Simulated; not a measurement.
The cell is B4SbAs3, ordered on the zincblende lattice (Pmm2) with 8 atoms a cell; cell and atoms were relaxed with r2SCAN. The symmetry is Pmm2 (No. 25, orthorhombic); a = 3.466 Å, b = 6.937 Å, c = 4.902 Å in the conventional setting, 14.73 Å³ an atom. As has 4 B at 2.08–2.11 Å; B has 3 As at 2.06–2.10 Å and 1 Sb at 2.24 Å; As has 4 B at 2.06–2.11 Å; B has 4 As at 2.11 Å; Sb has 4 B at 2.21–2.24 Å; B has 2 As at 2.08 Å and 2 Sb at 2.21 Å.

```
As B Sb
1.0
     3.46604    0.00000    0.00000
     0.00000    6.93651    0.00000
     0.00000    0.00000    4.90217
As B Sb
3 4 1
Direct
  0.00000 0.24229 0.00010
  0.50000 0.00000 0.50391
  0.00000 0.75771 0.00010
  0.50000 0.23517 0.75983
  0.00000 0.00000 0.25974
  0.50000 0.76483 0.75983
  0.00000 0.50000 0.21895
  0.50000 0.50000 0.49755
```

4 runs of a PAW code on this cell differ in the functional (and in the settings that go with it). Levels are in eV from each run's valence top; v1 is the last filled band, c1 the first empty one.

Run A, mean stress +1.9 GPa (compression positive):
```tsv
point	v2	v1	c1	c2
Γ	-0.15	0.00	1.03	1.17
X	-2.39	-1.66	1.05	1.13
S	-3.61	-3.56	2.04	2.54
Y	-0.93	-0.17	1.46	1.89
Z	-1.79	-1.20	1.21	1.39
U	-1.86	-1.54	1.87	2.54
```

Run B, mean stress -1.1 GPa (compression positive):
```tsv
point	v2	v1	c1	c2
Γ	-0.17	0.00	1.63	1.85
X	-2.61	-1.82	1.63	1.71
S	-3.94	-3.86	2.72	3.25
Y	-1.02	-0.18	2.14	2.59
Z	-1.94	-1.33	1.89	2.06
U	-2.02	-1.69	2.67	3.39
```

Run C, mean stress 0.0 GPa (compression positive):
```tsv
point	v2	v1	c1	c2
Γ	-0.16	0.00	1.16	1.38
X	-2.55	-1.77	1.19	1.27
S	-3.82	-3.75	2.24	2.76
Y	-1.01	-0.18	1.64	2.10
Z	-1.91	-1.29	1.36	1.55
U	-1.99	-1.64	2.08	2.81
```

Run D, mean stress -1.2 GPa (compression positive):
```tsv
point	v2	v1	c1	c2
Γ	-0.17	0.00	2.33	2.54
X	-2.65	-1.85	2.31	2.40
S	-3.98	-3.90	3.42	3.95
Y	-1.03	-0.19	2.84	3.29
Z	-1.96	-1.36	2.58	2.74
U	-2.04	-1.72	3.35	4.08
```

**Question.** Match the runs to PBE, r2SCAN, HSE06, PBE0.

**Answer.** A is PBE, B is HSE06, C is r2SCAN, D is PBE0. In order of the gap: PBE 0.87, r2SCAN 1.02, HSE06 1.49, PBE0 2.18 eV.

No spin polarisation. The prototype was imposed, so other structures may be more stable.

No spin-orbit coupling is included; it can move band edges with weight on the heavy atoms by tenths of an eV.

The program warns that its thresholds are loose for a hybrid's stress.

The meshes of the hybrids are coarse, so their gaps aren't converged to the digits shown.

Wall times with 8 atoms in the input: PBE band structure, 29 s; r2SCAN single point, 36 s; r2SCAN relaxation, 1.9 min; PBE relaxation, 2.2 min; HSE06 single point, 4.5 min; PBE0 single point, 5.4 min. They ran on 4 threads of Intel Xeon at 2.5 GHz (Skylake/Cascade Lake). Launch command: `dft run input.yaml --threads 4 --pin off --max-ram 6451MiB --backend cpu --events-out ev --progress --plain --runs-dir out`. This isn't a like-for-like benchmark. The hosts were shared, so the times are rough. The program was a development build.
